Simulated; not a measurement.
The calculation used DFT PBE, scalar-relativistic, plane waves, PAW. Cutoff 420 eV, Γ-centred meshes of about 0.25 Å⁻¹ or finer for metals and 0.3 Å⁻¹ for insulators (2π included), Gaussian smearing. No spin polarisation.

All energies are static (0 K, no zero-point motion).

Compare these two cells of SnH2, each relaxed at this level.

1. Space group P6/mmm (No. 191), hexagonal, a = 3.156 Å, c = 8.388 Å. Sn is surrounded by 6 Sn at 3.16 Å; H is surrounded by 1 H at 0.75 Å.

2. Space group P6/mmm (No. 191), hexagonal, a = 4.820 Å, c = 8.462 Å. Around Sn lie 3 Sn at 2.78 Å; H has 1 H at 0.75 Å.

Question: Which form is favoured at zero pressure, and by what margin per atom?

Answer: Cell 1 is lower, by 16 meV/atom. Cell 1 has space group P6/mmm (No. 191), 24.1 Å³/atom and no gap on its mesh; cell 2 has space group P6/mmm (No. 191), 28.4 Å³/atom and no gap. Counting H atoms around Sn (those within 1.25 times the shortest such distance or 1.15 times the sum of covalent radii; a plus sign parts nearer from farther groups; the shortest distance is added where it is long for a bond), cell 1 has Sn 2+2 from 3.8 Å and cell 2 has Sn 2+8 from 3.9 Å. Cell 1 and cell 2 both hold H–H pairs as short as in free H₂ molecules. Even the lower one lies +0.18 eV/atom against the reference forms of the elements (uncorrected), so neither is stable at this level. Both come from trial cells of a structure search, whose lowest cell (I4_1/amd, 14.2 Å³/atom) lies 54 meV/atom below the lower of the two.

The k mesh leaves some 4 meV/atom of noise in the energy of each metallic cell. Weakly bound directions are ill-defined at this level, which has no dispersion term (P6/mmm at 24.1 Å³/atom, P6/mmm at 28.4 Å³/atom), and this can change margins and order among such cells. With hydrogen, zero-point motion can shift such differences by 10 meV/atom or more. With atoms moved at random, cell 1 (by 7 meV/atom) fell into a lower structure. Cell 2 had no clear such test and can be a saddle point. Some types were kept out of the candidates beforehand, so the set may lack a known form.

Cost: 3 of the runs behind this (PBE cell relaxation; inputs of 3 to 6 atoms) took 6.5 to 45 s of wall time each, on one thread of Arm Neoverse V1. Launch command: `dft run input.yaml --threads 1 --pin off --max-ram 2560MiB --backend cpu --events-out ev --progress --plain --runs-dir out`. The hosts were shared, so the times are rough. The program was a development build.
